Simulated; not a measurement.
## Fe started on a Si site in β-Si3N4, 42 atoms, charge 0 (first site at 0.232, 0.406, 0.417 in fractions of the cell)

All numbers come from an electronic-structure code (PAW, plane waves, no spin–orbit coupling) at the single k point (¼, ¼, ¼) without its symmetry partners. The atoms were relaxed with PBEsol in a fixed cell; other functionals are single points on those atoms unless said otherwise. The valence top and gap of the host come from its small cell on a dense mesh, with the band extrema sought between the mesh points, lined up by the mean potential, PBEsol gap 4.19 eV, HSE06 gap 5.76 eV.

Cell: a = 7.625 Å, b = 7.625 Å, c = 8.731 Å, α = 90.00°, β = 90.00°, γ = 120.00°.

Nearest atoms after relaxation, from the placed atom (for vacancies from the middle of the vacant sites): N at 1.74 Å, N at 1.78 Å, N at 1.81 Å, N at 1.81 Å, Si at 2.92 Å, Si at 2.92 Å, Si at 2.99 Å, Si at 3.00 Å.

Chemical potentials μ are those of reference phases of the elements at zero temperature by the same functional (the usual solids, diamond for C, grey Sn, and the molecules H2, N2, O2, F2, Cl2, Br2 and S8).

| functional | E(defect) − E(host) − Σ nμ + q·E_VBM (eV) | monopole (eV) | alignment (eV) | formation energy at E_F = VBM (eV) | moment (μB) | wall time, shared host |
| --- | --- | --- | --- | --- | --- | --- |
| PBEsol | 5.24 | 0.00 | 0.00 | 5.24 | 0 (no spin) | 14 s on NVIDIA H100 (relaxation) |
| HSE06 | 5.60 | 0.00 | 0.00 | 5.60 | 0 (no spin) | 22 s on NVIDIA H100 |

HSE06 one-electron levels near the gap (the ten most localised at most), from the host's valence top:

```
level (eV)  spin  filling  atoms sharing it  element of the atom with most weight
      0.02  both     2.00               7.5                                    Fe
      2.96  both     0.00               3.0                                    Fe
      3.02  both     0.00               2.7                                    Fe
      3.38  both     0.00               2.8                                    Fe
```

All elements are taken at their own reference at once; growth conditions shift these energies, within the limits that competing phases set.

The runs had no spin; a d shell or close levels can favour a state with a moment.

One k point and a cell of this size can leave errors of several tenths of an eV in such numbers.
